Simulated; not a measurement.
# AuCl (CsCl type): a single-point run

The task is a single-point run on AuCl (CsCl type). The structure is shown as the input types it.

Method: DFT, PBE, PAW with the program's default frozen-core files, scalar-relativistic.

### 1 Starting point

The structure is cubic, space group Pm-3m (No. 221). Conventional cell: a = 2.623 Å, b = 2.623 Å, c = 2.623 Å, α = 90.00°, β = 90.00°, γ = 90.00°. Au (site symmetry m-3m) is surrounded by 8 Cl at 2.27 Å. Cl (site symmetry m-3m) is surrounded by 8 Au at 2.27 Å.

As a file:

```xyz
2
Lattice="2.6231 0.0000 0.0000 0.0000 2.6231 0.0000 0.0000 0.0000 2.6231" Properties=species:S:1:pos:R:3 pbc="T T T"
Au    0.0000    0.0000    0.0000
Cl    1.3115    1.3115    1.3115
```

### 2 The calculation

File input.yaml:

```yaml
crystal:
  lattice:
    - [2.6230759597, 0.0, 0.0]
    - [0.0, 2.6230759597, 0.0]
    - [0.0, 0.0, 2.6230759597]
  atoms:
    - { symbol: Au, position: [0.0, 0.0, 0.0] }
    - { symbol: Cl, position: [0.5, 0.5, 0.5] }
kpoints:
  mp_grid: { grid: [14, 14, 14] }
scf:
  occupations: { method: fermi_dirac, width: 0.08 }
  mixing: { algorithm: anderson, beta: 1.0, ndim: 1, preconditioner: none }
  max_iter: 80
hamiltonian:
  xc: pbe
  pseudopotentials: { kind: paw }
output:
  forces: true
  stress: true
  eigenvalues: true
  populations: true
```

Started as:

```sh
> dft run input.yaml --threads 1 --pin off --max-ram 2048MiB --backend cpu --events-out ev --progress --plain --runs-dir out
```

What happens when this is run?

This run ends as converged. It gives a pressure of 386 GPa, which is large; a structure far from rest gives such values too, whatever the setting.

The suspect setting: scf.mixing.algorithm is anderson; scf.mixing.beta is 1.0; scf.mixing.ndim is 1; scf.mixing.preconditioner is none. The risk: mixing too aggressive. Here it converged all the same; such a setting changes the road, not the converged state. Several mixing settings were changed at once, so this run can't tell how much each is to blame.

To check: delete scf.mixing.algorithm, scf.mixing.beta, scf.mixing.ndim and scf.mixing.preconditioner (the default then holds).

Run times: of two timed runs behind this (inputs of 2 atoms), the shorter took 3.1 s of wall time and the longer 98 s, on one thread of Arm Neoverse V1. The hosts were shared, so the times are rough. The program was a development build.
